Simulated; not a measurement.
Structures of AgW$_{3}$: which is lowest?

Plane-wave DFT with scalar-relativistic PAW potentials, cutoff 420 eV, Γ-centred meshes chosen by cell and gap, Gaussian smearing with energies taken to zero width. Every cell was relaxed (cell and atoms) in a run of its own, within the symmetry of its start. Functional: PBE.

Relaxed structures (starts from databases or built by putting these elements on another compound's sites):
A. P6_3/mmc, 8 atoms in the computed cell, a = 5.760 Å, c = 4.597 Å; sites (symmetry × multiplicity) Ag -6m2 × 2, W mm2 × 6; start: built
B. P6_3/mmc, 8 atoms in the computed cell, a = 4.494 Å, c = 7.882 Å; sites (symmetry × multiplicity) Ag -6m2 × 2, W -6m2 × 2 + 3m. × 4; start: built

Task: Rank them by energy. Could pressure change the order?

Result:
| structure | group | E − E(lowest) (meV/atom) | V (Å³/atom) | gap on mesh (eV) |
| --- | --- | --- | --- | --- |
| A | P6_3/mmc | 0.0 | 16.51 | 0.00 |
| B | P6_3/mmc | 504 | 17.23 | 0.00 |

A is lowest, 504 meV/atom under B. The lowest is also the densest of these, so pressure wouldn't bring one of the others in at first order. Other structures may lie lower than all of these, and vibrations aren't counted.

Spin-orbit coupling is left out, which matters for the bands of heavy elements.

Of two timed runs behind this (PBE cell relaxation; inputs of 8 atoms), the shorter took 2.3 min of wall time and the longer 7.4 min, on one thread of Intel Xeon 6975P-C (Granite Rapids) or Intel Xeon Platinum 8259CL (Skylake/Cascade Lake). The hosts were shared, and the program was a development build.
